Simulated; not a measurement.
# YTe, relaxed from a PbO-type start to space group Pm-3m (read at 0.02 Å)

Computed with an electronic-structure code (plane waves, PAW, 420 eV cutoff): PBE, scalar-relativistic, no spin polarisation, 6×6×10 k-mesh, Gaussian smearing of 0.05 eV; PAW files: the program's generated set soft_2.

```cif
data_structure
_symmetry_space_group_name_H-M 'P 1'
_symmetry_Int_Tables_number 1
_cell_length_a 5.3515
_cell_length_b 5.3515
_cell_length_c 3.7839
_cell_angle_alpha 90.000
_cell_angle_beta 90.000
_cell_angle_gamma 90.000
_cell_volume 108.36
loop_
_atom_site_label
_atom_site_type_symbol
_atom_site_fract_x
_atom_site_fract_y
_atom_site_fract_z
_atom_site_occupancy
Y1 Y 0.50000 0.00000 0.50000 1
Y2 Y 0.00000 0.50000 0.50000 1
Te1 Te 0.00000 0.00000 0.00000 1
Te2 Te 0.50000 0.50000 0.00000 1
```

The start was a prototype's sites filled with these elements. The Crystallography Open Database lists the compound in space group Fm-3m (rock salt), so this is a trial structure.

The cell above was scaled in volume, and shape and atoms were relaxed at each volume within its symmetry. Energies are counted from the cell above.

The cell is relaxed to zero pressure at this level.

```
V (Å³/atom)  ΔE (meV/atom)  P from the stress (GPa)
     25.601          18.16                     4.13
     26.007           9.31                     2.88
     26.549           2.22                     1.36
     27.091           0.00                     0.00
     27.633           2.17                    -1.23
     28.175           8.28                    -2.33
     28.987          23.95                    -3.77
     29.800          46.39                    -5.00
```

Question: Do the energies and the pressures agree? Compare −ΔE/ΔV between neighbouring points (1 meV/Å³ = 0.1602 GPa) with the mean of their pressures.

Answer: 
```csv
interval (Å³/atom),−ΔE/ΔV (GPa),mean P (GPa)
25.60 to 26.01,3.5,3.5
26.01 to 26.55,2.1,2.1
26.55 to 27.09,0.7,0.7
27.09 to 27.63,-0.6,-0.6
27.63 to 28.17,-1.8,-1.8
28.17 to 28.99,-3.1,-3.0
28.99 to 29.80,-4.4,-4.4
```
They differ by 0.04 GPa at most.

Question: What do the two routes give for V0, B0 and B0′?

Answer: A third-order Birch–Murnaghan fit of the energies: V0 = 27.08 Å³/atom, B0 = 65 GPa, B0′ = 4.4. A polynomial of P in ln V, with B = −dP/d ln V at P = 0: V0 = 27.09 Å³/atom, B0 = 65 GPa, B0′ = 4.3.

B0·V0 = 64.8 GPa × 27.08 Å³ = 10.95 eV/atom sets the scale: near the minimum ΔE ≈ ½ B0 V0 x², with x = V/V0 − 1, and a pressure of 0.6 GPa squeezes the volume by about 1 %. At the ends of the curve: x = −5.5 % predicts 16.4 meV/atom and the run gives 18.2; x = +10.0 % predicts 55.1 meV/atom and the run gives 46.4. The lopsidedness is anharmonic: atoms resist being pushed together more than being pulled apart.

Scalar-relativistic only: spin–orbit splittings of the heavy atoms' levels are missing. The run is a metal.

Wall time of the runs with 4 atoms in the input, where recorded: PBE fixed-volume relaxation (7 runs), 11 to 12 s each; PBE single point, 28 s. They ran on 2 threads of Arm Neoverse V2. Launch command: `dft run input.yaml --threads 2 --pin off --max-ram 2662MiB --backend cpu --events-out ev --progress --plain --runs-dir out`. Each time covers all that its run computed. The hosts were shared, so the times are rough. The program was a development build.
